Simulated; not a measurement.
The calculation used DFT PBE, scalar-relativistic, plane waves, PAW. Settings: cutoff 420 eV, Γ-centred meshes spaced at most about 0.3 Å⁻¹, and about 0.25 Å⁻¹ or finer for metals (2π included), Gaussian smearing. No spin polarisation.

These are static total energies at zero pressure.

Compare these two cells of Ta5O, each relaxed at this level.

A. Space group P6/mmm (No. 191), hexagonal, a = 5.410 Å, c = 4.793 Å. Ta on a site of symmetry mmm has 8 Ta at 2.71–2.86 Å; Ta on a site of symmetry -6m2 has 6 Ta at 2.86 Å, 3 O at 3.12 Å and 3 Ta at 3.12 Å; around O lie 6 Ta at 3.12 Å and 12 Ta at 3.61 Å.

B. Space group F-43m (No. 216), cubic, a = 7.668 Å. Ta on a site of symmetry -43m is surrounded by 12 Ta at 3.17 Å and 4 O at 3.32 Å; Ta on a site of symmetry 3m is surrounded by 6 Ta at 2.65–2.77 Å, 3 Ta at 3.17 Å and 3 O at 3.19 Å; around O lie 16 Ta at 3.19–3.32 Å.

**Question.** Which is lower in energy, and by how much?

**Answer.** B is lower, by 0.34 eV/atom. A has space group P6/mmm (No. 191), 20.2 Å³/atom and no gap on its mesh; B has space group F-43m (No. 216), 18.8 Å³/atom and no gap. Counting Ta atoms around O (those within 1.25 times the shortest such distance or 1.15 times the sum of covalent radii, 1.27 where that leaves under three; a plus sign parts nearer from farther groups; the shortest distance is added where it exceeds 1.18 times the sum of covalent radii), A has O 6+12 from 3.1 Å and B has O 16 from 3.2 Å. The denser one is the lower, and pressure would at first widen the difference. Even the lower one lies +0.87 eV/atom against the reference forms of the elements (uncorrected), so neither is stable at this level. Both come from invented guesses. The lowest form computed isn't among them: it has space group P4/mmm (No. 123), 16.1 Å³/atom and lies 1.09 eV/atom below the best shown.

These runs have no spin–orbit coupling, which can matter for Ta. A magnetic state wasn't ruled out in cells without spin, among them P6/mmm, F-43m. Cells relaxed within their symmetry can be saddle points. Some structure types and database cells were kept out of the candidates from the start, so a known form may be missing.
